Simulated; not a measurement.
Level of theory: DFT PBE, scalar-relativistic, plane waves, PAW. Settings: cutoff 420 eV, Γ-centred meshes spaced at most about 0.3 Å⁻¹, and about 0.25 Å⁻¹ or finer for metals (2π included), Gaussian smearing. No spin polarisation.

All energies are static (0 K, no zero-point motion).

Compare these two cells of Ta4Br, each relaxed at this level.

A.

```xyz
5
Lattice="-3.0656 3.0656 2.4665 3.0656 -3.0656 2.4665 3.0656 3.0656 -2.4665" Properties=species:S:1:pos:R:3 pbc="T T T"
Ta    1.1826    3.7895    0.0000
Ta    1.8831   -0.7239    2.4665
Ta    2.3417    1.1826    0.0000
Ta    0.7239    1.8831    2.4665
Br    0.0000    0.0000    0.0000
```

B.

```xyz
5
Lattice="-2.5088 2.5088 3.8894 2.5088 -2.5088 3.8894 2.5088 2.5088 -3.8894" Properties=species:S:1:pos:R:3 pbc="T T T"
Ta    0.0000    0.0000    5.3223
Ta    0.0000    2.5088    0.0000
Ta    2.5088    0.0000    0.0000
Ta    0.0000    0.0000    2.4564
Br    0.0000    0.0000    0.0000
```

Problem. Which would you expect to be lower, and how large is the difference?

Solution. A is lower, by 0.30 eV/atom. A has space group I4/m (No. 87), 18.5 Å³/atom and no gap on its mesh; B has space group I4/mmm (No. 139), 19.6 Å³/atom and no gap. Counting Ta atoms around Br (those within 1.25 times the shortest such distance or 1.15 times the sum of covalent radii; a plus sign parts nearer from farther groups), A has Br 4+8 and B has Br 6. The denser one is the lower, and pressure would at first widen the difference. Even the lower one lies +0.54 eV/atom against the reference forms of the elements (uncorrected), so neither is stable at this level. In A, Ta is surrounded by 1 Br at 2.62 Å, 3 Ta at 2.77–2.85 Å, 6 Ta at 3.03–3.15 Å, 2 Br at 3.19 Å and 2 Ta at 3.71 Å; Br has 4 Ta at 2.62 Å and 8 Ta at 3.19 Å. In B, Ta on a site of symmetry 4mm has 1 Br at 2.46 Å, 5 Ta at 2.87–2.89 Å, 4 Ta at 3.51 Å and 4 Ta at 3.69 Å; Ta on a site of symmetry mmm is surrounded by 2 Br at 2.51 Å, 4 Ta at 2.89 Å and 8 Ta at 3.51–3.55 Å; around Br lie 6 Ta at 2.46–2.51 Å. Both come from invented guesses.

These runs have no spin–orbit coupling, which can matter for Ta. A magnetic state wasn't ruled out in cells without spin, among them I4/m, I4/mmm. Cells relaxed within their symmetry can be saddle points.
